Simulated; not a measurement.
Elements on the sites of an ideal rock salt lattice, at a guessed lattice constant:

```
CELL_PARAMETERS angstrom
-4.55935 4.55935 0.00000
-4.55935 0.00000 4.55935
0.00000 4.55935 4.55935
ATOMIC_POSITIONS crystal
N 0.75000 0.75000 0.75000
N 0.25000 0.75000 0.75000
N 0.75000 0.25000 0.75000
N 0.75000 0.75000 0.25000
N 0.25000 0.25000 0.75000
N 0.25000 0.75000 0.25000
N 0.75000 0.25000 0.25000
N 0.25000 0.25000 0.25000
Sc 0.50000 0.00000 0.00000
Sc 0.00000 0.50000 0.00000
Sc 0.00000 0.00000 0.50000
Sc 0.50000 0.50000 0.00000
Sc 0.50000 0.00000 0.50000
Sc 0.00000 0.50000 0.50000
Sc 0.50000 0.50000 0.50000
Ti 0.00000 0.00000 0.00000
```

Cell and atoms were relaxed without symmetry on coarser meshes and computed once more. Method: DFT PBE, scalar-relativistic, plane waves, PAW.

Cutoff 420 eV; k points 6×6×6 on the computed 16-atom cell (Γ-centred); Gaussian smearing, width 0.10 eV; no spin polarisation.

The relaxation ran on 3×3×3 k points with a smearing of 0.1 eV, from sites shaken by 0.02 Å.

**Question.** What does the relaxation give?

**Answer.** A volume of 11.18 Å³/atom and no gap on the mesh. It lies 1.88 eV/atom below the elements' standard states (static lattices, no corrections for gases). The atoms leave their sites by 0.03 Å (root mean square) and 0.05 Å at most, and the cell stretches by up to 0.0 % at fixed volume.

```
N Sc Ti
1.0
    -4.47188    4.47189   -0.00018
    -4.47148    0.00022    4.47152
    -0.00017    4.47154    4.47157
N Sc Ti
8 7 1
Direct
  0.74998 0.75052 0.75090
  0.24406 0.75644 0.75681
  0.75586 0.24462 0.75681
  0.75588 0.75644 0.24499
  0.24408 0.24464 0.75679
  0.24405 0.75644 0.24499
  0.75586 0.24463 0.24501
  0.24996 0.25052 0.25090
  0.49997 0.00054 0.00089
  0.99997 0.50050 0.00091
  0.99996 0.00052 0.50089
  0.49998 0.50051 0.00089
  0.50000 0.00052 0.50089
  0.99999 0.50051 0.50089
  0.49996 0.50053 0.50092
  0.99999 0.00048 0.00090
```

Cost: 2 runs of about 6.7 core-minutes in all (earlier runs that led there not counted), on Arm Neoverse V1 (shared hosts).